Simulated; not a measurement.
## ZrO₂ (Fm-3m): G0W0 and the starting functional

```cif
data_structure
_symmetry_space_group_name_H-M 'P 1'
_symmetry_Int_Tables_number 1
_cell_length_a 3.5860
_cell_length_b 3.5860
_cell_length_c 3.5860
_cell_angle_alpha 60.000
_cell_angle_beta 60.000
_cell_angle_gamma 60.000
_cell_volume 32.61
loop_
_atom_site_label
_atom_site_type_symbol
_atom_site_fract_x
_atom_site_fract_y
_atom_site_fract_z
_atom_site_occupancy
Zr1 Zr 0.00000 0.00000 0.00000 1
O1 O 0.25000 0.25000 0.25000 1
O2 O 0.75000 0.75000 0.75000 1
```

Held fixed:

```yaml
datasets: soft PAW set, first generation
k_mesh: 6×6×6
empty_bands: 316
response_cutoff: 180 eV
frequencies: plasmon pole, fitted at the program's default frequency
q_→_0_term: analytic weight of Carrier, Rohra and Görling
points_solved: Γ, L, X
band_sums: cut at the band count
spin-orbit_coupling: off
```

The gap is read from X to Γ, linearised, between the Kohn-Sham band edges among the points solved. ε∞ is the electronic dielectric constant on this mesh. Wave cutoffs: 420, 420 eV in the order of the table.

| orbitals | KS gap (eV) | G0W0 gap (eV) | ε∞ |
| --- | --- | --- | --- |
| PBEsol | 3.32 | 4.88 | 5.7 |
| PBE | 3.39 | 4.76 | 5.5 |

The Kohn-Sham gaps spread over 0.07 eV and the G0W0 gaps over 0.13 eV, so the dependence on the start doesn't shrink here.

Soft PAW datasets can miss an all-electron G0W0 gap by more than 5 %. The PAW or pseudopotential files were made with PBE. Band sums or response are cut, so the gap isn't at its basis limit. The gap is read among the points solved; the crystal's band edges can lie elsewhere.
